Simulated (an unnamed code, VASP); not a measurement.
## Cross-check of TiSn between VASP and the unnamed code

Wanted: the spread between two codes on one cell, functional and k mesh. The cell is generated by rule, not measured, and may not be a known phase. The cell is taken from a series of runs on this material, whose earlier steps may have relaxed, scaled, displaced or heated it; both programs get it as it stands.

Main program and level: unnamed code; plane waves, with VASP 6.6.1 beside it; PBE.

The structure was built from a prototype and need not be the compound's stable phase.

## Step 1: The structure

The structure is tetragonal, space group P4/nmm (No. 129). The conventional cell has a = 3.961 Å, b = 3.961 Å, c = 5.601 Å, α = 90.00°, β = 90.00°, γ = 90.00°. Nearest to Ti lie 6 Sn at 2.75 to 3.03 Å. Nearest to Sn lie 6 Ti at 2.75 to 3.03 Å. Farther neighbours are not listed.

Structure file:

```xyz
4
Lattice="0.0000 -2.8006 -2.8006 0.0000 2.8006 -2.8006 5.6012 0.0000 0.0000" Properties=species:S:1:pos:R:3 pbc="T T T"
Ti    2.2006    0.0000   -2.8006
Ti    0.6000    0.0000    0.0000
Sn    5.0477    0.0000   -2.8006
Sn    3.3541    0.0000    0.0000
```

## Step 2: VASP: single point, PBE

A single point takes one fixed geometry, so differences don't come from the geometry; what else differs is listed under the comparison.

Lines of VASP's logs that name or quote its potential files are left out.

The input, INCAR:

```
SYSTEM = TiSn
PREC = Accurate
ENCUT = 500
EDIFF = 1E-06
NELM = 120
ISMEAR = 1
SIGMA = 0.15
LREAL = .FALSE.
ALGO = Normal
GGA = PE
NBANDS = 32
LASPH = .TRUE.
LORBIT = 11
LWAVE = .FALSE.
LCHARG = .FALSE.
ISIF = 2
GGA_COMPAT = .FALSE.
```

The input, POSCAR:

```
TiSn
1.0
    0.0000000000     -2.8005900653     -2.8005900653
    0.0000000000      2.8005900653     -2.8005900653
    5.6011801306      0.0000000000      0.0000000000
Ti Sn
2 2
Direct
    0.5000000000      0.5000000000      0.3928797171
    0.0000000000      0.0000000000      0.1071202829
    0.5000000000      0.5000000000      0.9011776263
    0.0000000000      0.0000000000      0.5988223737
```

The input, KPOINTS:

```
Automatic mesh
0
Gamma
10 10 8
0 0 0
```

Potentials, in the order of the species: Ti_sv and Sn_d (PBE family, release 64).

Launch:

```
> mpirun -np 1 vasp_std
```

Numbers of over 12 decimals in the logs are rounded to 6 here.

The log of the run:

```text
[banner, memory and clock lines left out]
running    1 mpi-ranks, on    1 nodes
 distrk:  each k-point on    1 cores,    1 groups
 distr:  one band on    1 cores,    1 groups

 POSCAR found type information on POSCAR TiSn
 POSCAR found :  2 types and       4 ions
 LDA part: xc-table for (Slater+PW92), standard interpolation
 POSCAR, INCAR and KPOINTS ok, starting setup
 FFT: planning ... GRIDC
 FFT: planning ... GRID_SOFT
 FFT: planning ... GRID
 WAVECAR not read
 entering main loop
       N       E                     dE             d eps       ncg     rms          rms(c)
DAV:   1     0.567101278898E+03    0.56710E+03   -0.25641E+04  6736   0.234E+03
DAV:   2     0.507288620692E+02   -0.51637E+03   -0.50915E+03  6728   0.603E+02
DAV:   3    -0.207602822731E+02   -0.71489E+02   -0.70563E+02  9792   0.200E+02
DAV:   4    -0.272522965942E+02   -0.64920E+01   -0.64368E+01  9992   0.525E+01
DAV:   5    -0.276008508729E+02   -0.34855E+00   -0.34848E+00  9624   0.934E+00    0.129E+01
DAV:   6    -0.247947297019E+02    0.28061E+01   -0.41225E+01  8768   0.320E+01    0.601E+00
DAV:   7    -0.240016916797E+02    0.79304E+00   -0.89197E+00  8432   0.164E+01    0.277E+00
DAV:   8    -0.239416269151E+02    0.60065E-01   -0.69202E-01  8416   0.544E+00    0.858E-01
DAV:   9    -0.239422106183E+02   -0.58370E-03   -0.64271E-02  9016   0.202E+00    0.500E-01
DAV:  10    -0.239430308557E+02   -0.82024E-03   -0.90560E-03  9136   0.723E-01    0.714E-02
DAV:  11    -0.239429242766E+02    0.10658E-03   -0.77379E-04  9328   0.283E-01    0.516E-02
DAV:  12    -0.239429415102E+02   -0.17234E-04   -0.83574E-05  9624   0.750E-02    0.132E-02
DAV:  13    -0.239429394433E+02    0.20670E-05   -0.15270E-05  8280   0.252E-02    0.385E-03
DAV:  14    -0.239429387299E+02    0.71338E-06   -0.81382E-07  4128   0.938E-03
   1 F= -.23942939E+02 E0= -.23943059E+02  d E =0.359333E-03
```

From OUTCAR (step 2):

```text
ion  position               nearest neighbor table
   1  0.500  0.500  0.393-   3 2.75   3 2.85   4 3.03   4 3.03   4 3.03   4 3.03
   2  0.000  0.000  0.107-   4 2.75   4 2.85   3 3.03   3 3.03   3 3.03   3 3.03
   3  0.500  0.500  0.901-   1 2.75   1 2.85   2 3.03   2 3.03   2 3.03   2 3.03   4 3.27   4 3.27
                             4 3.27   4 3.27
   4  0.000  0.000  0.599-   2 2.75   2 2.85   1 3.03   1 3.03   1 3.03   1 3.03   3 3.27   3 3.27
                             3 3.27   3 3.27

  LATTYP: Found a simple tetragonal cell.
 ALAT       =     3.9606324530
 C/A-ratio  =     1.4142135624

 Subroutine GETGRP returns: Found 16 space group operations
 (whereof  8 operations were pure point group operations)

The static configuration has the point symmetry C_4v.
 The point group associated with its full space group is D_4h.

 Found    105 irreducible k-points:

   k-points           NKPTS =    105   k-points in BZ     NKDIM =    105   number of bands    NBANDS=     32

   dimension x,y,z NGX =    30 NGY =   30 NGZ =   42
   dimension x,y,z NGXF=    60 NGYF=   60 NGZF=   84

   ENCUT  =  500.0 eV  36.75 Ry    6.06 a.u.   7.22  7.22 10.21*2*pi/ulx,y,z

   NELECT =      52.0000    total number of electrons

 k-points in reciprocal lattice and weights: Automatic mesh
   0.00000000  0.00000000  0.00000000       0.001
   0.10000000  0.00000000  0.00000000       0.005
   0.20000000  0.00000000  0.00000000       0.005
   0.30000000  0.00000000  0.00000000       0.005
   0.40000000  0.00000000  0.00000000       0.005
   0.50000000  0.00000000  0.00000000       0.003
   0.10000000  0.10000000  0.00000000       0.005
   0.20000000  0.10000000  0.00000000       0.010
   0.30000000  0.10000000  0.00000000       0.010
[...]
0.50000000  0.40000000  0.50000000       0.005
   0.50000000  0.50000000  0.50000000       0.001

 average (electrostatic) potential at core
       1 -73.0971       2 -73.0971       3 -98.3349       4 -98.3349

 E-fermi :   8.1362

 k-point     1 :       0.0000    0.0000    0.0000
  band No.  band energies     occupation
    ...
     20       2.1363      2.00000
     21       4.8070      2.00000
     22       7.1484      2.00000
     23       7.5819      2.00000
     24       7.5819      2.00000
     25       8.5078     -0.00256
     26       8.5841     -0.00020
     27       8.8273     -0.00000
     28       8.8273     -0.00000
     29       8.9829     -0.00000
    ...

 k-point     2 :       0.1000    0.0000    0.0000
  band No.  band energies     occupation
    ...
     20       2.1492      2.00000
     21       4.9010      2.00000
     22       6.6339      2.00000
     23       7.5134      2.00000
     24       7.6397      2.00003
     25       8.2730     -0.02675
     26       8.5209     -0.00173
     27       8.5435     -0.00084
     28       8.7555     -0.00000
     29       9.0651     -0.00000
    ...

 k-point     3 :       0.2000    0.0000    0.0000
  band No.  band energies     occupation
    ...
     22       5.6755      2.00000
     23       7.5682      2.00000
     24       7.7703      2.00302
     25       7.9117      2.05559
     26       7.9760      2.06169
     27       8.4617     -0.00890
     28       8.5191     -0.00183
     29       9.3487     -0.00000
     30       9.4439     -0.00000
     31       9.4728     -0.00000
    ...

  Total        0.0896160     -3.5251375     -3.5251375     -0.0000000      0.0000000      0.0000000
  in kB        1.6341338    -64.2803183    -64.2803183     -0.0000000      0.0000000      0.0000000
  external PRESSURE =     -42.3088343 kB  Pullay stress =       0.0000000 kB

  energy-cutoff  :      500.00
  volume of cell :       87.86
      direct lattice vectors                 reciprocal lattice vectors
     0.000000000 -2.800590065 -2.800590065     0.000000000 -0.178533805 -0.178533805
     0.000000000  2.800590065 -2.800590065     0.000000000  0.178533805 -0.178533805
     5.601180131  0.000000000  0.000000000     0.178533805  0.000000000  0.000000000

 POSITION                                       TOTAL-FORCE (eV/Angst)
 -----------------------------------------------------------------------------------
      2.20059      0.00000     -2.80059        -0.670639      0.000000      0.000000
      0.60000      0.00000      0.00000         0.670639      0.000000      0.000000
      5.04766      0.00000     -2.80059         0.231566      0.000000      0.000000
      3.35411      0.00000      0.00000        -0.231566     -0.000000     -0.000000
 -----------------------------------------------------------------------------------
    total drift:                               -0.000000      0.000000     -0.000000

  FREE ENERGIE OF THE ION-ELECTRON SYSTEM (eV)
  ---------------------------------------------------
  free  energy   TOTEN  =       -23.9429387299 eV

  energy  without entropy=      -23.9432980624  energy(sigma->0) =      -23.94305851

 total charge
# of ion       s       p       d       tot
------------------------------------------
    1        2.161   6.084   1.862  10.106
    2        2.161   6.084   1.862  10.106
    3        1.161   1.242   9.984  12.387
    4        1.161   1.242   9.984  12.387
--------------------------------------------------
tot          6.644  14.651  23.692  44.987

[... 3 further parts left out ...]
```

The run ends at a pressure of -4.23 GPa, with forces up to 0.67 eV/Å.

## Step 3: unnamed code: single point, PBE

The unnamed code runs on its default PAW (the set named soft_2) files.

The same cell, functional, mesh and smearing now go to the unnamed code, which takes its cutoff from its data sets.

The input, input.yaml:

```yaml
crystal:
  lattice:
    - [0.0, -2.8005900653, -2.8005900653]
    - [0.0, 2.8005900653, -2.8005900653]
    - [5.6011801306, 0.0, 0.0]
  atoms:
    - { symbol: Ti, position: [0.5, 0.5, 0.3928797171] }
    - { symbol: Ti, position: [0.0, 0.0, 0.1071202829] }
    - { symbol: Sn, position: [0.5, 0.5, -0.0988223737] }
    - { symbol: Sn, position: [0.0, 0.0, 0.5988223737] }
kpoints:
  mp_grid: { grid: [10, 10, 8] }
hamiltonian:
  xc: pbe
scf:
  occupations: { method: methfessel_paxton, width: 0.15 }
output:
  forces: true
  stress: true
  eigenvalues: true
```

Launch:

```
> dft run input.yaml --threads 4 --pin off --max-ram 7168MiB --backend cpu --events-out ev --progress --plain --runs-dir out
```

The log of the run:

```text
Engine: dft, aarch64-unknown-linux-gnu
Pseudopotentials: kind: paw
Pseudopotential: Ti, paw, valence charge 12, recommended cutoff 420 eV (normal), Ti.paw
Pseudopotential: Sn, paw, valence charge 14, recommended cutoff 420 eV (normal), Sn.paw
Functional definition: PBE
  parameter kappa = 0.804
  parameter beta = 0.066725
  exchange = pbe_x(kappa = kappa, mu = beta*pi^2/3)
  correlation = pbe_c(beta = beta)
Crystal: 4 atoms, lattice volume = 87.864 Å³
Basis set: ecut = 420 eV, 1715 PW (Γ), exchange–correlation on 54×54×80 points (8 copies of the dense FFT grid, shifted against one another)
Bands: 32, of which v1, the nominal top of the filled ones, is band 26 counted from 1 (25 counted from 0)
Symmetry: 16 space group operations
Space group: P4/nmm (ITA 129), of the structure as read, at distance tolerance 4.4e-5 Å
k-points: 105 of 800
Non-local potential: Ti, projectors of the file, l = 0: 3, l = 1: 2, l = 2: 3, l = 3: 1
Non-local potential: Sn, projectors of the file, l = 0: 2, l = 1: 2, l = 2: 2, l = 3: 2
PAW form: soft (Blöchl's): semilocal exchange-correlation on the pseudo side does not see the compensation charge
PAW one-centre angular grid: Ti, 590 points (default); XC on 64 Gauss nodes
PAW one-centre angular grid: Sn, 590 points (default); XC on 64 Gauss nodes
Initial density: superposition of atomic densities (neutral atoms: chi_scale 0, normalization atom), corrected by the library's trained network
Initial wavefunctions: pseudopotential atomic-orbital guess
Functional: x = pbe(κ = 0.804, μ = 0.219515), c = pbe(β = 0.066725)
SCF iter   1: F=—  HF=-17048.343189 eV  |F-HF|=—  |Δ(HF+E_count)|=         —  Δρ=5.22e-3  dr2=2.48e-2  ethr=1.77e-3  ⟨swp⟩=5.8  Hψ=14005  notcnv=0
preconditioner: auto → Kerker (q_TF=auto, 2.500 Å⁻¹)  [metal: Δε(μ)=0.016 eV  Ē_g=14.153 eV  σ=0.150 eV  W_gap=0.09  n_scr=20 (ndim 8)  ℏωp=23.8 eV  f_vac=0.000  D(μ)=3.14/eV (n_scr^D=28)]
SCF iter   2: F=—  HF=-17048.341636 eV  |F-HF|=—  |Δ(HF+E_count)|=   1.55e-3  S|Δr|=    0.00e0  Δρ=2.70e-3  dr2=5.96e-3  ethr=4.77e-5  ⟨swp⟩=1.5  Hψ=4294  notcnv=0  defer=3
SCF iter   3: F=—  HF=-17048.341608 eV  |F-HF|=—  |Δ(HF+E_count)|=   2.81e-5  S|Δr|=    0.00e0  Δρ=6.46e-4  dr2=5.64e-4  ethr=1.15e-5  ⟨swp⟩=2.0  Hψ=3910  notcnv=0  defer=3
SCF iter   4: F=—  HF=-17048.341590 eV  |F-HF|=—  |Δ(HF+E_count)|=   1.76e-5  S|Δr|=    0.00e0  Δρ=1.47e-4  dr2=3.25e-5  ethr=1.09e-6  ⟨swp⟩=2.0  Hψ=4051  notcnv=0  defer=3
SCF iter   5: F=—  HF=-17048.341597 eV  |F-HF|=—  |Δ(HF+E_count)|=   7.28e-6  S|Δr|=    0.00e0  Δρ=5.01e-5  dr2=3.83e-6  ethr=6.25e-8  ⟨swp⟩=2.3  Hψ=4582  notcnv=0  defer=3
SCF iter   6: F=—  HF=-17048.341597 eV  |F-HF|=—  |Δ(HF+E_count)|=   4.88e-7  S|Δr|=    0.00e0  Δρ=1.62e-5  dr2=2.49e-7  ethr=7.37e-9  ⟨swp⟩=3.0  Hψ=5560  notcnv=0  defer=3
SCF iter   7: F=-17048.341597 eV  HF=-17048.341597 eV  |F-HF|=7.87e-9  |Δ(HF+E_count)|=   1.46e-8  S|Δr|=    0.00e0  Δρ=4.56e-6  dr2=1.96e-8  ethr=1.92e-10  ⟨swp⟩=6.6  Hψ=12515  notcnv=0
SCF 1 converged in 7 iterations: F = -17048.341597 eV  dr2 = 1.96e-8
  greatest PAW one-centre occupation: 0.999 electrons in one spin orbital (limit 2), on the Ti atom at site 1 (counted from 0), in its partial waves of l = 0
SCF converged after 7 iterations
Stability not checked: this state was not tested for a lower state beside it, because cold or Methfessel-Paxton smearing, or corrected tetrahedra, fill the levels in a way that the test cannot read (fill_not_monotonic; see scf.lower_state_search)
Free energy (F): -17048.341597 eV
Harris-Foulkes:  -17048.341597 eV  (|F-HF|=7.87e-9)
Internal energy: -17048.341944 eV  (E = F + TS)
E sigma→0 (E₀):  -17048.341684 eV
Entropy (-TS):   0.000348 eV (0.087 meV/atom)
Fermi energy:    11.808594 eV
--- Per-component energies (eV) ---
  E_band       = -481.922643
  E_kinetic    = 915.174981
  E_local      = -3328.112457  (includes V_loc(G=0)·N_el)
  E_nonlocal   = -46.135048
  E_hartree    = 1734.596188
  E_xc         = -958.138179
  E_vxc        = -433.920223  (∫ρ·V_xc dr)
  E_paw        = -10371.527238  (= ΣΔE_a)
  E_vpaw       = -1058.117820  (= ΣTr[D̂ρ^β])
  E_aug_tail   = 0.000225  (compensation charges beyond the density's cutoff)
  E_ewald      = -4994.200417
  E_smearing   = 0.000348  (= −TS)
  E_closure    = 0.000000  (closes the sum)
  Σ components = -17048.341597   (vs F -17048.341597, Δ=0.00e0)
--- Forces (eV/Å), atoms counted from 1 ---
  atom   1  Ti    -0.67284970     0.00000000    -0.00000000
  atom   2  Ti     0.67284970    -0.00000000    -0.00000000
  atom   3  Sn     0.23198137    -0.00000000     0.00000000
  atom   4  Sn    -0.23198137    -0.00000000     0.00000000
  max |Σ_I F_I| component: 2.06e-18 eV/Å
--- Stress (GPa, compression-positive) ---
        0.179499       0.000000       0.000000
        0.000000      -6.391027       0.000000
        0.000000      -0.000000      -6.391027
  P = ⅓ Tr σ = -4.2009 GPa (-42.009 kbar)
--- Band table (eV; the first three rows and the last of 105) ---
  k-point 0: bands = [... 22 lower, 11.2546, 11.2546, 12.1822, 12.2554, 12.5008, 12.5008, 12.6550, 12.6550, ... 2 higher]
  k-point 1: bands = [... 22 lower, 11.1331, 11.1331, 12.1838, 12.2031, 12.4304, 12.4304, 12.7605, 12.9426, ... 2 higher]
  k-point 2: bands = [... 22 lower, 10.9140, 10.9140, 11.9901, 12.1876, 12.3701, 12.3701, 12.6711, 13.3782, ... 2 higher]
  k-point 104: bands = [... 22 lower, 9.4251, 9.4251, 10.7191, 10.7191, 12.0505, 12.0505, 13.0197, 13.0197, ... 2 higher]
```

Run time: 4.1 s. Hardware: 4 threads of Arm Neoverse V2, shared host.

The run ends at a pressure of -4.20 GPa, with forces up to 0.67 eV/Å.

## Step 4: Differences

Known differences besides the potentials themselves: the cutoff is 420 eV in the unnamed code and 500 eV in VASP. Total energies have different zeros and are not compared.

Compared:

| quantity | unnamed code | VASP | difference |
| --- | --- | --- | --- |
| pressure (GPa) | -4.20 | -4.23 | +0.03 |

Forces (eV/Å; atoms numbered as in POSCAR):

| atom | unnamed code x, y, z | VASP x, y, z |
| --- | --- | --- |
| Ti1 | -0.673, 0.000, 0.000 | -0.671, 0.000, 0.000 |
| Ti2 | 0.673, 0.000, 0.000 | 0.671, 0.000, 0.000 |
| Sn3 | 0.232, 0.000, 0.000 | 0.232, 0.000, 0.000 |
| Sn4 | -0.232, 0.000, 0.000 | -0.232, 0.000, 0.000 |

The forces differ by 0.9 meV/Å r.m.s., which is 0.3 % of the r.m.s. force of 0.290 eV/Å (both taken over all components).

## Step 5: Results

```
r.m.s. force difference (single point, PBE) : 0.32 % of the r.m.s. force
```

The r.m.s. force difference is 0.32 % of the r.m.s. force (single point, PBE), within the 3 % picked in this series as the mark of a large difference. How closely two codes agree says nothing of how well the functional describes the real material.

[Lines on the potential files, build, host, timing and source positions are cut from VASP's logs without a mark.]

[Logs are printed without paths, hosts, clocks, repeated set-up lines and the standing remarks that a program may print on its own settings, such as how far it seeks lower states.]

[Hosts, paths, dates, database ids (printed as entryN), source tags and the programs' standing remarks are cut or masked in the printed files.]

[VASP runs that did not converge can be left out without a line of their own.]
